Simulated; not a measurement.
# Straining CO2 (Pa-3): density functionals against G0W0, part 2 of 4

Does the cheap functional get the change of gap under strain right for CO2 (Pa-3)?

A semilocal functional, HSE06 and G0W0, plane waves, PAW. Known limits of the many-body steps: not at the basis limit; coarse k mesh.

So far. Step 4 (Unstrained: G0W0): The gap on the mesh goes from 6.86 eV to 10.52 eV, a correction of +3.65 eV. Between the two edge states, bare exchange in place of the xc potential would open the gap by 10.18 eV, and correlation takes back 6.52 eV. Step 5 (Unstrained: HSE06): The gap stands +1.75 eV against PBE.

## (6) Hydrostatic -0.5 %: relaxing the ions

This step: DFT, PBE, plane waves, PAW; PAW set soft_1.

The cell differs from the one that the last finished run ended in (a 5.497 → 5.470 Å, b 5.497 → 5.470 Å, c 5.497 → 5.470 Å).

Input file input.yaml:

```yaml
crystal:
  lattice:
    - [5.4695879136, 0.0, 0.0]
    - [0.0, 5.4695879136, 0.0]
    - [0.0, 0.0, 5.4695879136]
  atoms:
    - { symbol: C, position: [0.0, 0.0, 0.0] }
    - { symbol: C, position: [0.5, 0.0, 0.5] }
    - { symbol: C, position: [0.5, 0.5, 0.0] }
    - { symbol: C, position: [0.0, 0.5, 0.5] }
    - { symbol: O, position: [0.1226372784, 0.1226372784, 0.1226372784] }
    - { symbol: O, position: [0.3773627216, 0.8773627216, 0.6226372784] }
    - { symbol: O, position: [0.6226372784, 0.3773627216, 0.8773627216] }
    - { symbol: O, position: [0.8773627216, 0.6226372784, 0.3773627216] }
    - { symbol: O, position: [0.8773627216, 0.8773627216, 0.8773627216] }
    - { symbol: O, position: [0.6226372784, 0.1226372784, 0.3773627216] }
    - { symbol: O, position: [0.3773627216, 0.6226372784, 0.1226372784] }
    - { symbol: O, position: [0.1226372784, 0.3773627216, 0.6226372784] }
kpoints:
  mp_grid: { grid: [4, 4, 4] }
hamiltonian:
  xc: pbe
  pseudopotentials: { kind: paw, paw: { folder: soft_1 } }
scf:
  occupations: { method: fermi_dirac, width: 0.02 }
relax:
  f_tol: 0.01
```

Started as:

```console
$ dft run input.yaml --threads 3 --pin off --max-ram 92160MiB --backend cuda --events-out ev --progress --plain --runs-dir out --devices 1 --max-vram 13GiB
```

Numbers of over 12 decimals in the logs are rounded to 6 here.

Output:

```text
GPUs: using 1 of 1 available (devices: 1).
[...]
GPU FFT provider: cuFFT
GPU libraries: cuBLAS 13.8.2, cuFFT 12.4.0, cuSOLVER 12.3.4
Crystal: 12 atoms, lattice volume = 163.630 Å³
Basis set: ecut = 420 eV, 3191 PW (Γ), exchange–correlation on 80×80×80 points (8 copies of the dense FFT grid, shifted against one another)
Bands: 44, of which v1, the nominal top of the filled ones, is band 32 counted from 1 (31 counted from 0)
[...]
- { symbol: C, position: [0, 0.5, 0.5] }
    - { symbol: O, position: [0.123244, 0.123244, 0.123244] }
    - { symbol: O, position: [0.376756, 0.876756, 0.623244] }
    - { symbol: O, position: [0.623244, 0.376756, 0.876756] }
    - { symbol: O, position: [0.876756, 0.623244, 0.376756] }
    - { symbol: O, position: [0.876756, 0.876756, 0.876756] }
    - { symbol: O, position: [0.623244, 0.123244, 0.376756] }
    - { symbol: O, position: [0.376756, 0.623244, 0.123244] }
    - { symbol: O, position: [0.123244, 0.376756, 0.623244] }
[key lines of the parts left out:]
SCF converged after 4 iterations
Free energy (F): -5539.490246 eV
Fermi energy:    1.925755 eV
```

It took 5.5 s on 1 × NVIDIA H100 80GB HBM3 (shared by 6 runs) with 3 threads of AMD EPYC 7R13 (Zen 3), shared host; peak memory 0.94 GiB; 5.7 s of CPU time.

Step by step:

```tsv
step	energy less that of the first step (eV)	largest force component (eV/Å)
1	0.0000	0.3543
2	-0.0139	0.0333
3	-0.0140	0.0008
```

Forces are held to the 24 operations that the run works with; a distortion that breaks them can't arise in this run.

## (7) Hydrostatic -0.5 %: PBE

Input file input.yaml:

```yaml
crystal:
  lattice:
    - [5.4695879136, 0.0, 0.0]
    - [0.0, 5.4695879136, 0.0]
    - [0.0, 0.0, 5.4695879136]
  atoms:
    - { symbol: C, position: [0.0, 0.0, 0.0] }
    - { symbol: C, position: [0.5, 0.0, 0.5] }
    - { symbol: C, position: [0.5, 0.5, 0.0] }
    - { symbol: C, position: [0.0, 0.5, 0.5] }
    - { symbol: O, position: [0.1232437577, 0.1232437577, 0.1232437577] }
    - { symbol: O, position: [0.3767562423, 0.8767562423, 0.6232437577] }
    - { symbol: O, position: [0.6232437577, 0.3767562423, 0.8767562423] }
    - { symbol: O, position: [0.8767562423, 0.6232437577, 0.3767562423] }
    - { symbol: O, position: [0.8767562423, 0.8767562423, 0.8767562423] }
    - { symbol: O, position: [0.6232437577, 0.1232437577, 0.3767562423] }
    - { symbol: O, position: [0.3767562423, 0.6232437577, 0.1232437577] }
    - { symbol: O, position: [0.1232437577, 0.3767562423, 0.6232437577] }
kpoints:
  mp_grid: { grid: [4, 4, 4] }
  band_path:
    path:
      - [0.0, 0.0, 0.0]
      - [0.0, 0.5, 0.0]
      - [0.5, 0.5, 0.0]
      - [0.5, 0.5, 0.5]
      - [0.5, 0.0, 0.0]
    npoints: 1
hamiltonian:
  xc: pbe
  pseudopotentials: { kind: paw, paw: { folder: soft_1 } }
scf:
  occupations: { method: fermi_dirac, width: 0.02 }
  n_extra_bands: 8
output:
  eigenvalues: true
  forces: true
  stress: true
  write_density: true
  write_potential: true
  elf: true
  volumetric_format: npy
```

Output:

```text
[...]
GPUs: using 1 of 1 available (devices: 1).
[...]
GPU FFT provider: cuFFT
GPU libraries: cuBLAS 13.8.2, cuFFT 12.4.0, cuSOLVER 12.3.4
Crystal: 12 atoms, lattice volume = 163.630 Å³
Basis set: ecut = 420 eV, 3191 PW (Γ), exchange–correlation on 80×80×80 points (8 copies of the dense FFT grid, shifted against one another)
[...]
k-point 0: bands = [... 28 lower, -1.7632, -1.7632, -1.5291, -1.5291, 5.3507, 6.3934, 6.3934, 6.3934, ... 4 higher]
  k-point 1: bands = [... 28 lower, -1.7996, -1.7107, -1.6507, -1.5484, 5.7687, 6.3317, 6.4885, 6.5353, ... 4 higher]
  k-point 2: bands = [... 28 lower, -1.8837, -1.8837, -1.6134, -1.6134, 6.3334, 6.3334, 6.5977, 6.5977, ... 4 higher]
  k-point 10: bands = [... 28 lower, -1.9039, -1.9039, -1.9039, -1.9039, 6.3180, 6.3180, 6.3180, 6.3180, ... 4 higher]
[key lines of the parts left out:]
SCF converged after 8 iterations
Free energy (F): -5539.490246 eV
Fermi energy:    1.925788 eV
P = ⅓ Tr σ = 2.4395 GPa (24.395 kbar)
```

Elapsed: 4.6 s, on 1 × NVIDIA H100 80GB HBM3 (shared by 6 runs) with 3 threads; peak memory 0.92 GiB; 6 s of CPU time.

This step gave:

- pressure: 2.439 GPa
- gap: 6.880 eV
- valence top at: Γ
- conduction bottom at: Γ
- least direct gap: 6.880 eV

The gap is direct, at Γ.

## (8) Hydrostatic -0.5 %: G0W0

This step: G0W0 on PBE, plane waves, PAW; PAW set soft_1.

input.yaml, the sections that differ from step 7:

```yaml
kpoints:
  mp_grid: { grid: [2, 2, 2] }
scf:
  occupations: { method: fixed }
gw:
  n_empty_bands: 624
  ecut_chi: 140
  qp_bands: [v4, c4]
  qp_kpoints: band_edges
  screening: { model: contour_deformation }
# crystal, hamiltonian: as in step 7
# output: removed
```

Output:

```text
GPUs: using 1 of 1 available (devices: 1).
[...]
GPU FFT provider: cuFFT
GPU libraries: cuBLAS 13.8.2, cuFFT 12.4.0, cuSOLVER 12.3.4
Crystal: 12 atoms, lattice volume = 163.630 Å³
Basis set: ecut = 420 eV, 3191 PW (Γ)
Bands: 44, of which v1, the nominal top of the filled ones, is band 32 counted from 1 (31 counted from 0)
Symmetry: 24 space group operations
[...]
k-points: 4 of 8
[...]
0    36      6.3935   -11.0229    -3.4291   -17.3197  0.8381     9.3112     9.2613  root
[...]
3    33      6.3181   -10.9124    -3.4105   -17.1674  0.8389     9.2111     9.1626  root
     3    34      6.3181   -10.9124    -3.4105   -17.1674  0.8389     9.2111     9.1626  root
     3    35      6.3181   -10.9124    -3.4105   -17.1674  0.8389     9.2111     9.1626  root
     3    36      6.3181   -10.9124    -3.4105   -17.1674  0.8389     9.2111     9.1626  root
[key lines of the parts left out:]
SCF converged after 8 iterations
Free energy (F): -5539.491356 eV
Fermi energy:    -1.529007 eV
```

Wall time 8.4 s (1 × NVIDIA H100 80GB HBM3 (shared by 6 runs) with 3 threads); peak memory 1.3 GiB.

Numbers from this step:

* bands summed: 656
* RPA ε∞ on this mesh (eigenvalues): 1.966, 1.966, 1.966
* plane waves in the screening matrix: 619
* G0W0 gap on the mesh: 10.51 eV
* k of the valence top: 0, 0, 0
* k of the conduction bottom: 0, 0, 0
* starting gap on the mesh: 6.880 eV
* least direct G0W0 gap on the computed points: 10.51 eV

The gap on the mesh goes from 6.88 eV to 10.51 eV, a correction of +3.63 eV. Between the two edge states, bare exchange in place of the xc potential would open the gap by 10.20 eV, and correlation takes back 6.57 eV.

## (9) Hydrostatic -0.5 %: HSE06

This step: DFT, HSE06, plane waves, PAW; PAW set soft_1.

Edit input.yaml of step 8 so:

```diff
@@ -20,4 +20,12 @@
   mp_grid: { grid: [2, 2, 2] }
+  band_path:
+    path:
+      - [0.0, 0.0, 0.0]
+      - [0.0, 0.5, 0.0]
+      - [0.5, 0.5, 0.0]
+      - [0.5, 0.5, 0.5]
+      - [0.5, 0.0, 0.0]
+    npoints: 1
 hamiltonian:
-  xc: pbe
+  xc: hse06
   pseudopotentials: { kind: paw, paw: { folder: soft_1 } }
@@ -25,7 +33,8 @@
   occupations: { method: fixed }
-gw:
-  n_empty_bands: 624
-  ecut_chi: 140
-  qp_bands: [v4, c4]
-  qp_kpoints: band_edges
-  screening: { model: contour_deformation }
+  n_extra_bands: 8
+output:
+  eigenvalues: true
+  write_density: true
+  write_potential: true
+  elf: true
+  volumetric_format: npy
```

Output:

```text
[...]
GPUs: using 1 of 1 available (devices: 1).
[...]
GPU FFT provider: cuFFT
GPU libraries: cuBLAS 13.8.2, cuFFT 12.4.0, cuSOLVER 12.3.4
Crystal: 12 atoms, lattice volume = 163.630 Å³
Basis set: ecut = 420 eV, 3191 PW (Γ)
Bands: 40, of which v1, the nominal top of the filled ones, is band 32 counted from 1 (31 counted from 0)
Symmetry: 24 space group operations
[...]
k-points: 4 of 8
[...]
E sigma→0 (E₀):  -5537.002700 eV
Fermi energy:    -2.770071 eV
[...]
--- Band table (eV) ---
  k-point 0: bands = [... 28 lower, -3.0207, -3.0207, -2.7701, -2.7701, 5.8664, 7.1600, 7.1600, 7.1600, ... 4 higher]
  k-point 1: bands = [... 28 lower, -3.1504, -3.1504, -2.8614, -2.8614, 7.0810, 7.0810, 7.3563, 7.3563, ... 4 higher]
  k-point 2: bands = [... 28 lower, -3.1152, -3.1152, -3.1152, -3.1152, 7.0737, 7.0737, 7.0737, 7.0737, ... 4 higher]
  k-point 3: bands = [... 28 lower, -3.1684, -3.1684, -3.1684, -3.1684, 7.0744, 7.0744, 7.0744, 7.0744, ... 4 higher]
[key lines of the parts left out:]
Free energy (F): -5537.002700 eV
```

Wall time 10 s (1 × NVIDIA H100 80GB HBM3 (shared by 6 runs) with 3 threads); peak memory 1.1 GiB.

This step gave:

* gap: 8.637 eV
* valence top at: Γ
* conduction bottom at: Γ
* least direct gap: 8.637 eV

The gap stands +1.76 eV against PBE.

## (10) Hydrostatic -3.0 %: relaxing the ions

This step: DFT, PBE, plane waves, PAW; PAW set soft_1.

The cell differs from the one that the last finished run ended in (a 5.470 → 5.332 Å, b 5.470 → 5.332 Å, c 5.470 → 5.332 Å).

Input file input.yaml:

```yaml
crystal:
  lattice:
    - [5.3321610816, 0.0, 0.0]
    - [0.0, 5.3321610816, 0.0]
    - [0.0, 0.0, 5.3321610816]
  atoms:
    - { symbol: C, position: [0.0, 0.0, 0.0] }
    - { symbol: C, position: [0.5, 0.0, 0.5] }
    - { symbol: C, position: [0.5, 0.5, 0.0] }
    - { symbol: C, position: [0.0, 0.5, 0.5] }
    - { symbol: O, position: [0.1226372784, 0.1226372784, 0.1226372784] }
    - { symbol: O, position: [0.3773627216, 0.8773627216, 0.6226372784] }
    - { symbol: O, position: [0.6226372784, 0.3773627216, 0.8773627216] }
    - { symbol: O, position: [0.8773627216, 0.6226372784, 0.3773627216] }
    - { symbol: O, position: [0.8773627216, 0.8773627216, 0.8773627216] }
    - { symbol: O, position: [0.6226372784, 0.1226372784, 0.3773627216] }
    - { symbol: O, position: [0.3773627216, 0.6226372784, 0.1226372784] }
    - { symbol: O, position: [0.1226372784, 0.3773627216, 0.6226372784] }
kpoints:
  mp_grid: { grid: [4, 4, 4] }
hamiltonian:
  xc: pbe
  pseudopotentials: { kind: paw, paw: { folder: soft_1 } }
scf:
  occupations: { method: fermi_dirac, width: 0.02 }
relax:
  f_tol: 0.01
output:
  write_density: true
  write_potential: true
  elf: true
  volumetric_format: npy
```

Output:

```text
GPUs: using 1 of 1 available (devices: 1).
[...]
GPU FFT provider: cuFFT
GPU libraries: cuBLAS 13.8.2, cuFFT 12.4.0, cuSOLVER 12.3.4
Crystal: 12 atoms, lattice volume = 151.604 Å³
Basis set: ecut = 420 eV, 2945 PW (Γ), exchange–correlation on 72×72×72 points (8 copies of the dense FFT grid, shifted against one another)
Bands: 44, of which v1, the nominal top of the filled ones, is band 32 counted from 1 (31 counted from 0)
[...]
- { symbol: C, position: [-1.160690254206284e-19, 0.5, 0.5] }
    - { symbol: O, position: [0.126309, 0.126309, 0.126309] }
    - { symbol: O, position: [0.373691, 0.873691, 0.626309] }
    - { symbol: O, position: [0.626309, 0.373691, 0.873691] }
    - { symbol: O, position: [0.873691, 0.626309, 0.373691] }
    - { symbol: O, position: [0.873691, 0.873691, 0.873691] }
    - { symbol: O, position: [0.626309, 0.126309, 0.373691] }
    - { symbol: O, position: [0.373691, 0.626309, 0.126309] }
    - { symbol: O, position: [0.126309, 0.373691, 0.626309] }
[key lines of the parts left out:]
SCF converged after 3 iterations
Free energy (F): -5539.253757 eV
Fermi energy:    2.622334 eV
```

It took 5.4 s on 1 × NVIDIA H100 80GB HBM3 (shared by 6 runs) with 3 threads; peak memory 0.96 GiB; 7.8 s of CPU time.

Relaxation path:

```tsv
step	energy less that of the first step (eV)	largest force component (eV/Å)
1	0.0000	2.3166
2	-0.5206	0.1434
3	-0.5229	0.0114
4	-0.5229	0.0000
```

Forces are held to the 24 operations that the run works with; a distortion that breaks them can't arise in this run.

The atoms that moved most (Å):

```tsv
atom	dx	dy	dz	length
O11	-0.020	0.020	0.020	0.034
O10	0.020	0.020	-0.020	0.034
O12	0.020	-0.020	0.020	0.034
O7	0.020	-0.020	-0.020	0.034
O6	-0.020	-0.020	0.020	0.034
O8	-0.020	0.020	-0.020	0.034
O5	0.020	0.020	0.020	0.034
O9	-0.020	-0.020	-0.020	0.034
```

## (11) Hydrostatic -3.0 %: PBE

Input file input.yaml:

```yaml
crystal:
  lattice:
    - [5.3321610816, 0.0, 0.0]
    - [0.0, 5.3321610816, 0.0]
    - [0.0, 0.0, 5.3321610816]
  atoms:
    - { symbol: C, position: [0.0, 0.0, 0.0] }
    - { symbol: C, position: [0.5, 0.0, 0.5] }
    - { symbol: C, position: [0.5, 0.5, 0.0] }
    - { symbol: C, position: [0.0, 0.5, 0.5] }
    - { symbol: O, position: [0.1263094351, 0.1263094351, 0.1263094351] }
    - { symbol: O, position: [0.3736905649, 0.8736905649, 0.6263094351] }
    - { symbol: O, position: [0.6263094351, 0.3736905649, 0.8736905649] }
    - { symbol: O, position: [0.8736905649, 0.6263094351, 0.3736905649] }
    - { symbol: O, position: [0.8736905649, 0.8736905649, 0.8736905649] }
    - { symbol: O, position: [0.6263094351, 0.1263094351, 0.3736905649] }
    - { symbol: O, position: [0.3736905649, 0.6263094351, 0.1263094351] }
    - { symbol: O, position: [0.1263094351, 0.3736905649, 0.6263094351] }
kpoints:
  mp_grid: { grid: [4, 4, 4] }
  band_path:
    path:
      - [0.0, 0.0, 0.0]
      - [0.0, 0.5, 0.0]
      - [0.5, 0.5, 0.0]
      - [0.5, 0.5, 0.5]
      - [0.5, 0.0, 0.0]
    npoints: 1
hamiltonian:
  xc: pbe
  pseudopotentials: { kind: paw, paw: { folder: soft_1 } }
scf:
  occupations: { method: fermi_dirac, width: 0.02 }
  n_extra_bands: 8
output:
  eigenvalues: true
  forces: true
  stress: true
```

Output:

```text
[...]
GPUs: using 1 of 1 available (devices: 1).
[...]
GPU FFT provider: cuFFT
GPU libraries: cuBLAS 13.8.2, cuFFT 12.4.0, cuSOLVER 12.3.4
Crystal: 12 atoms, lattice volume = 151.604 Å³
Basis set: ecut = 420 eV, 2945 PW (Γ), exchange–correlation on 72×72×72 points (8 copies of the dense FFT grid, shifted against one another)
[...]
k-point 0: bands = [... 28 lower, -1.1663, -1.1663, -0.8857, -0.8857, 6.1016, 6.9399, 6.9399, 6.9399, ... 4 higher]
  k-point 1: bands = [... 28 lower, -1.2053, -1.0996, -1.0334, -0.9066, 6.5258, 6.8716, 7.0477, 7.1217, ... 4 higher]
  k-point 2: bands = [... 28 lower, -1.3064, -1.3064, -0.9810, -0.9810, 6.8808, 6.8808, 7.1879, 7.1879, ... 4 higher]
  k-point 10: bands = [... 28 lower, -1.3306, -1.3306, -1.3306, -1.3306, 6.8500, 6.8500, 6.8500, 6.8500, ... 4 higher]
[key lines of the parts left out:]
SCF converged after 8 iterations
Free energy (F): -5539.253757 eV
Fermi energy:    2.622278 eV
P = ⅓ Tr σ = 4.0096 GPa (40.096 kbar)
```

It took 5.9 s on 1 × NVIDIA H100 80GB HBM3 (shared by 6 runs) with 3 threads; peak memory 0.92 GiB; 5.2 s of CPU time.

Numbers from this step:

- pressure: 4.010 GPa
- gap: 6.987 eV
- valence top at: Γ
- conduction bottom at: Γ
- least direct gap: 6.987 eV

The gap is direct, at Γ. The pressure of 4 GPa says that this functional would expand the cell; it is kept.

## (12) Hydrostatic -3.0 %: G0W0

This step: G0W0 on PBE, plane waves, PAW; PAW set soft_1.

input.yaml, the sections that differ from step 11:

```yaml
kpoints:
  mp_grid: { grid: [2, 2, 2] }
scf:
  occupations: { method: fixed }
gw:
  n_empty_bands: 624
  ecut_chi: 140
  qp_bands: [v4, c4]
  qp_kpoints: band_edges
  screening: { model: contour_deformation }
# crystal, hamiltonian: as in step 11
# output: removed
```

Output:

```text
GPUs: using 1 of 1 available (devices: 1).
[...]
GPU FFT provider: cuFFT
GPU libraries: cuBLAS 13.8.2, cuFFT 12.4.0, cuSOLVER 12.3.4
Crystal: 12 atoms, lattice volume = 151.604 Å³
Basis set: ecut = 420 eV, 2945 PW (Γ)
Bands: 44, of which v1, the nominal top of the filled ones, is band 32 counted from 1 (31 counted from 0)
Symmetry: 24 space group operations
[...]
k-points: 4 of 8
[...]
0    36      6.9401   -11.1013    -3.5356   -17.3965  0.8356     9.7462     9.6997  root
[...]
3    33      6.8502   -10.9803    -3.5136   -17.2275  0.8365     9.6288     9.5837  root
     3    34      6.8502   -10.9803    -3.5136   -17.2275  0.8365     9.6288     9.5837  root
     3    35      6.8502   -10.9803    -3.5136   -17.2275  0.8365     9.6288     9.5837  root
     3    36      6.8502   -10.9803    -3.5136   -17.2275  0.8365     9.6288     9.5837  root
[key lines of the parts left out:]
SCF converged after 8 iterations
Free energy (F): -5539.253225 eV
Fermi energy:    -0.885516 eV
```

The job ended after 8.9 s (1 × NVIDIA H100 80GB HBM3 (shared by 6 runs) with 3 threads; peak memory 1.3 GiB; 8.7 s of CPU time).

This step gave:

| Quantity | Value |
| --- | --- |
| bands summed | 656 |
| RPA ε∞ on this mesh (eigenvalues) | 2.060, 2.060, 2.060 |
| plane waves in the screening matrix | 587 |
| G0W0 gap on the mesh | 10.51 eV |
| k of the valence top | 0, 0, 0 |
| k of the conduction bottom | 0, 0, 0 |
| starting gap on the mesh | 6.987 eV |
| least direct G0W0 gap on the computed points | 10.51 eV |

The gap on the mesh goes from 6.99 eV to 10.51 eV, a correction of +3.53 eV. Between the two edge states, bare exchange in place of the xc potential would open the gap by 10.35 eV, and correlation takes back 6.82 eV.

## (13) Hydrostatic -3.0 %: HSE06

This step: DFT, HSE06, plane waves, PAW; PAW set soft_1.

Edit input.yaml of step 12 so:

```diff
@@ -20,4 +20,12 @@
   mp_grid: { grid: [2, 2, 2] }
+  band_path:
+    path:
+      - [0.0, 0.0, 0.0]
+      - [0.0, 0.5, 0.0]
+      - [0.5, 0.5, 0.0]
+      - [0.5, 0.5, 0.5]
+      - [0.5, 0.0, 0.0]
+    npoints: 1
 hamiltonian:
-  xc: pbe
+  xc: hse06
   pseudopotentials: { kind: paw, paw: { folder: soft_1 } }
@@ -25,7 +33,8 @@
   occupations: { method: fixed }
-gw:
-  n_empty_bands: 624
-  ecut_chi: 140
-  qp_bands: [v4, c4]
-  qp_kpoints: band_edges
-  screening: { model: contour_deformation }
+  n_extra_bands: 8
+output:
+  eigenvalues: true
+  write_density: true
+  write_potential: true
+  elf: true
+  volumetric_format: npy
```

Output:

```text
[...]
GPUs: using 1 of 1 available (devices: 1).
[...]
GPU FFT provider: cuFFT
GPU libraries: cuBLAS 13.8.2, cuFFT 12.4.0, cuSOLVER 12.3.4
Crystal: 12 atoms, lattice volume = 151.604 Å³
Basis set: ecut = 420 eV, 2945 PW (Γ)
Bands: 40, of which v1, the nominal top of the filled ones, is band 32 counted from 1 (31 counted from 0)
Symmetry: 24 space group operations
[...]
k-points: 4 of 8
[...]
E sigma→0 (E₀):  -5536.816032 eV
Fermi energy:    -2.125388 eV
[...]
--- Band table (eV) ---
  k-point 0: bands = [... 28 lower, -2.4265, -2.4265, -2.1254, -2.1254, 6.6385, 7.7022, 7.7022, 7.7022, ... 4 higher]
  k-point 1: bands = [... 28 lower, -2.5781, -2.5781, -2.2289, -2.2289, 7.6262, 7.6262, 7.9707, 7.9707, ... 4 higher]
  k-point 2: bands = [... 28 lower, -2.5289, -2.5289, -2.5289, -2.5289, 7.6244, 7.6244, 7.6244, 7.6244, ... 4 higher]
  k-point 3: bands = [... 28 lower, -2.6000, -2.6000, -2.6000, -2.6000, 7.6006, 7.6006, 7.6006, 7.6006, ... 4 higher]
[key lines of the parts left out:]
Free energy (F): -5536.816032 eV
```

It took 13 s on 1 × NVIDIA H100 80GB HBM3 (shared by 6 runs) with 3 threads; peak memory 1.1 GiB; 13 s of CPU time.

Numbers from this step:

* gap: 8.764 eV
* valence top at: Γ
* conduction bottom at: Γ
* least direct gap: 8.764 eV

The gap stands +1.78 eV against PBE.

[end of part 2 of 4]

[Paths, hosts, dates, memory and timing lines, banners, echoed tables and standing remarks are left out of the program output.]

[Logs are printed without paths, hosts, clocks, repeated set-up lines and the standing remarks that a program may print on its own settings, such as how far it seeks lower states.]

[Runs of the session that timed out or met a known fault of the program may be left out.]

[Cells called generated may have been cut or substituted from an entry of the Crystallography Open Database or the Materials Project.]

[Hosts, paths, dates, database ids (printed as entryN), source tags and the programs' standing remarks are cut or masked in the printed files.]
